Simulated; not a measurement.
Theory: DFT PBE, scalar-relativistic, plane waves, PAW. All cells share a 420 eV cutoff and Γ-centred k meshes spaced at most about 0.3 Å⁻¹ (about 0.25 or finer for metals, 2π included). No spin polarisation.

These are static total energies at zero pressure.

Question: Order these relaxed structures of Al₃Ru₂N by energy, lowest first, with the energy over the lowest of them.
A.

Space group P6/mmm (No. 191). a = 5.180 Å, b = 5.180 Å, c = 4.009 Å, α = 90.00°, β = 90.00°, γ = 120.00°
```tsv
atom	site	symmetry	x	y	z
Al	3g	mmm	0.5000	0.0000	0.5000
Ru	2c	-6m2	0.3333	0.6667	0.0000
N	1a	6/mmm	0.0000	0.0000	0.0000
```

B.

Space group P6/mmm (No. 191). a = 4.976 Å, b = 4.976 Å, c = 4.209 Å, α = 90.00°, β = 90.00°, γ = 120.00°
```json
{"atom": "Al", "site": "3f", "symmetry": "mmm", "x": "0.5000", "y": "0.0000", "z": "0.0000"}
{"atom": "Ru", "site": "2d", "symmetry": "-6m2", "x": "0.6667", "y": "0.3333", "z": "0.5000"}
{"atom": "N", "site": "1a", "symmetry": "6/mmm", "x": "0.0000", "y": "0.0000", "z": "0.0000"}
```

C.

Space group Cmmm (No. 65). a = 4.791 Å, b = 9.800 Å, c = 4.422 Å, α = 90.00°, β = 90.00°, γ = 90.00°
```tsv
atom	site	symmetry	x	y	z
Al	4i	m2m	0.5000	0.1781	0.0000
Al	2d	mmm	0.0000	0.0000	0.5000
Ru	4f	..2/m	0.2500	0.2500	0.5000
N	2b	mmm	0.5000	0.0000	0.0000
```

Answer: C (0 meV/atom), B (260 meV/atom), A (470 meV/atom). Counting Al or Ru atoms around N (for each partner element, those within 1.25 times its shortest distance or 1.15 times the sum of covalent radii, where it is the nearest in units of that sum or under 1.3; the shortest distance is added where it exceeds 1.18 times the sum of covalent radii): C has N 2; B has N 6 from 2.5 Å; A has N 6 from 3.0 Å. All come from invented guesses. The lowest form computed isn't among them: it has space group R-3m (No. 166), 12.9 Å³/atom and lies 230 meV/atom below the best shown. Even the lowest of the cells shown lies +0.28 eV/atom against the elements.

Cells relaxed within their symmetry can be saddle points. Some types were kept out of the candidates beforehand, so the set may lack a known form.
